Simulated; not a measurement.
# Structure relaxation of BaC2

All numbers below come from an electronic-structure code, DFT PBE, scalar-relativistic, plane waves, PAW. Cutoff 420 eV, Γ-centred k mesh, Gaussian smearing, no spin polarisation in the final step.

BaC2 was placed on the sites of a reported SiS2 cell (I-42d, No. 122), with Ba in place of Si, C in place of S, at a guessed volume.

```
CELL_PARAMETERS angstrom
-2.87824 2.87824 4.62962
2.87824 -2.87824 4.62962
2.87824 2.87824 -4.62962
ATOMIC_POSITIONS crystal
Ba 0.00000 0.00000 0.00000
Ba 0.75000 0.25000 0.50000
C 0.37500 0.35220 0.47720
C 0.64780 0.12500 0.02280
C 0.87500 0.89780 0.52280
C 0.10220 0.62500 0.97720
```

Cell and atoms relax at zero pressure; the relaxation can't lower the symmetry of the start. After a coarse first stage the cell is made exact in the group found at 0.06 Å.

Energies over the elements count from the elements' standard structures at the same level, with no empirical corrections.

What does it relax into?

It ends in I4_1/amd (No. 141). Conventional cell: a = 5.036 Å, c = 7.298 Å. Ba has 12 C at 2.96–3.01 Å and 4 Ba at 3.11 Å; C is coordinated by 6 C at 2.52–2.55 Å and 6 Ba at 2.96–3.01 Å.

```xyz
6
Lattice="-2.5179 2.5179 3.6490 2.5179 -2.5179 3.6490 2.5179 2.5179 -3.6490" Properties=species:S:1:pos:R:3 pbc="T T T"
Ba    0.0000    0.0000    0.0000
Ba    0.0000    2.5179    1.8245
C     2.5179    1.2589    0.9123
C     1.2589    2.5179   -0.9123
C     0.0000    1.2589    4.5613
C     1.2589    0.0000    2.7368
```

What are its volume, energy, density and gap?

The volume per atom is 15.42 Å³. The density is 5.79 g/cm³. The energy over the elements is 2.44 eV/atom. The gap on the 10×10×10 mesh is 0 eV (a metal).

The final run used a 10×10×10 mesh on its 6-atom cell and 0.10 eV smearing. The k mesh leaves about 4 meV/atom of noise in metals. A structure relaxed within its symmetry needn't be a true minimum.

Cost: 4 runs of about 4.4 core-minutes in all, on Arm Neoverse V1 (shared hosts).